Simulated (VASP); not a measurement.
# Hf: generalised stacking fault

Hf, P6_3/mmc (no. 194), 8 atoms in the cell. PBE, constrained relaxations along a path; PAW potentials Hf_pv (PBE set).

Path: generalised stacking fault, a/3<10-10> on (0001); Layers in the cell: 8.

## Input

INCAR:
```
SYSTEM = Hf
PREC = Normal
ENCUT = 250
EDIFF = 1E-6
ISMEAR = 1
SIGMA = 0.2
LREAL = .FALSE.
LASPH = .TRUE.
NELM = 100
ALGO = Normal
LWAVE = .FALSE.
LCHARG = .FALSE.
IBRION = 2
NSW = 100
ISIF = 2
EDIFFG = -0.02
POTIM = 0.5
ISYM = 2
KPAR = 8
```

KPOINTS:
```
k-points
0
Gamma
  16 16 3
```

POSCAR.step1:
```
Hf
1.0
    3.1967000000      0.0000000000      0.0000000000
    1.5983500000      2.7684234083      0.0000000000
    0.0000000000      0.0000000000     20.2312000000
Hf
8
Selective dynamics
Direct
   -0.3333333333      0.6666666667      0.0000000000  F F T
    0.0000000000      0.0000000000      0.1250000000  F F T
   -0.3333333333      0.6666666667      0.2500000000  F F T
    0.0000000000      0.0000000000      0.3750000000  F F T
   -0.3333333333      0.6666666667      0.5000000000  F F T
    0.0000000000      0.0000000000      0.6250000000  F F T
   -0.3333333333      0.6666666667      0.7500000000  F F T
    0.0000000000      0.0000000000      0.8750000000  F F T
```

POSCAR.step2:
```
Hf
1.0
    3.1967000000      0.0000000000      0.0000000000
    1.5983500000      2.7684234083      0.0000000000
   -0.3196700000     -0.1845615606     20.2312000000
Hf
8
Selective dynamics
Direct
   -0.3333333333      0.6666666667      0.0000000000  F F T
    0.0083333333      0.0083333333      0.1250000000  F F T
   -0.3166666667      0.6833333333      0.2500000000  F F T
    0.0250000000      0.0250000000      0.3750000000  F F T
   -0.3000000000      0.7000000000      0.5000000000  F F T
    0.0416666667      0.0416666667      0.6250000000  F F T
   -0.2833333333      0.7166666667      0.7500000000  F F T
    0.0583333333      0.0583333333      0.8750000000  F F T
```

POSCAR.step3:
```
Hf
1.0
    3.1967000000      0.0000000000      0.0000000000
    1.5983500000      2.7684234083      0.0000000000
   -0.6393400000     -0.3691231211     20.2312000000
Hf
8
Selective dynamics
Direct
   -0.3333333333      0.6666666667      0.0000000000  F F T
    0.0166666667      0.0166666667      0.1250000000  F F T
   -0.3000000000      0.7000000000      0.2500000000  F F T
    0.0500000000      0.0500000000      0.3750000000  F F T
   -0.2666666667      0.7333333333      0.5000000000  F F T
    0.0833333333      0.0833333333      0.6250000000  F F T
   -0.2333333333      0.7666666667      0.7500000000  F F T
    0.1166666667      0.1166666667      0.8750000000  F F T
```

POSCAR.step4:
```
Hf
1.0
    3.1967000000      0.0000000000      0.0000000000
    1.5983500000      2.7684234083      0.0000000000
   -0.7991750000     -0.4614039014     20.2312000000
Hf
8
Selective dynamics
Direct
   -0.3333333333      0.6666666667      0.0000000000  F F T
    0.0208333333      0.0208333333      0.1250000000  F F T
   -0.2916666667      0.7083333333      0.2500000000  F F T
    0.0625000000      0.0625000000      0.3750000000  F F T
   -0.2500000000      0.7500000000      0.5000000000  F F T
    0.1041666667      0.1041666667      0.6250000000  F F T
   -0.2083333333      0.7916666667      0.7500000000  F F T
    0.1458333333      0.1458333333      0.8750000000  F F T
```

POSCAR.step5:
```
Hf
1.0
    3.1967000000      0.0000000000      0.0000000000
    1.5983500000      2.7684234083      0.0000000000
   -0.9590100000     -0.5536846817     20.2312000000
Hf
8
Selective dynamics
Direct
   -0.3333333333      0.6666666667      0.0000000000  F F T
    0.0250000000      0.0250000000      0.1250000000  F F T
   -0.2833333333      0.7166666667      0.2500000000  F F T
    0.0750000000      0.0750000000      0.3750000000  F F T
   -0.2333333333      0.7666666667      0.5000000000  F F T
    0.1250000000      0.1250000000      0.6250000000  F F T
   -0.1833333333      0.8166666667      0.7500000000  F F T
    0.1750000000      0.1750000000      0.8750000000  F F T
```

POSCAR.step6:
```
Hf
1.0
    3.1967000000      0.0000000000      0.0000000000
    1.5983500000      2.7684234083      0.0000000000
   -1.2786800000     -0.7382462422     20.2312000000
Hf
8
Selective dynamics
Direct
   -0.3333333333      0.6666666667      0.0000000000  F F T
    0.0333333333      0.0333333333      0.1250000000  F F T
   -0.2666666667      0.7333333333      0.2500000000  F F T
    0.1000000000      0.1000000000      0.3750000000  F F T
   -0.2000000000      0.8000000000      0.5000000000  F F T
    0.1666666667      0.1666666667      0.6250000000  F F T
   -0.1333333333      0.8666666667      0.7500000000  F F T
    0.2333333333      0.2333333333      0.8750000000  F F T
```

POSCAR.step7:
```
Hf
1.0
    3.1967000000      0.0000000000      0.0000000000
    1.5983500000      2.7684234083      0.0000000000
   -1.5983500000     -0.9228078028     20.2312000000
Hf
8
Selective dynamics
Direct
   -0.3333333333      0.6666666667      0.0000000000  F F T
    0.0416666667      0.0416666667      0.1250000000  F F T
   -0.2500000000      0.7500000000      0.2500000000  F F T
    0.1250000000      0.1250000000      0.3750000000  F F T
   -0.1666666667      0.8333333333      0.5000000000  F F T
    0.2083333333      0.2083333333      0.6250000000  F F T
   -0.0833333333      0.9166666667      0.7500000000  F F T
    0.2916666667      0.2916666667      0.8750000000  F F T
```

Commands (each step's output is kept before the next begins):
```
cat potpaw_PBE.64/Hf_pv/POTCAR > POTCAR
# POSCAR: c tilted by 0 of a/3<10-10> on (0001)
cp POSCAR.step1 POSCAR
mpirun -np 8 vasp_std > vasp.out
# POSCAR: c tilted by 0.2 of a/3<10-10> on (0001)
cp POSCAR.step2 POSCAR
mpirun -np 8 vasp_std > vasp.out
# POSCAR: c tilted by 0.4 of a/3<10-10> on (0001)
cp POSCAR.step3 POSCAR
mpirun -np 8 vasp_std > vasp.out
# POSCAR: c tilted by 0.5 of a/3<10-10> on (0001)
cp POSCAR.step4 POSCAR
mpirun -np 8 vasp_std > vasp.out
# POSCAR: c tilted by 0.6 of a/3<10-10> on (0001)
cp POSCAR.step5 POSCAR
mpirun -np 8 vasp_std > vasp.out
# POSCAR: c tilted by 0.8 of a/3<10-10> on (0001)
cp POSCAR.step6 POSCAR
mpirun -np 8 vasp_std > vasp.out
# POSCAR: c tilted by 1 of a/3<10-10> on (0001)
cp POSCAR.step7 POSCAR
mpirun -np 8 vasp_std > vasp.out
```

## Result

- Unstable fault energy (mJ/m²): 447
- Energy at the end of the slip (mJ/m²): 317
- Ionic steps, all stages: 37
- Electronic steps, all stages: 555

Energy along the slip:

| Share of the slip | Fault energy (mJ/m²) |
|---|---|
| 0 | 0 |
| 0.2 | 113 |
| 0.4 | 305 |
| 0.5 | 381 |
| 0.6 | 438 |
| 0.8 | 394 |
| 1 | 317 |

Limits: the faults repeat once a cell, and the in-plane lattice is that of the given cell.

VASP 6.6.1 took 1612 s on 8 cores (Intel Xeon Platinum 8488C (Sapphire Rapids)), a shared host.
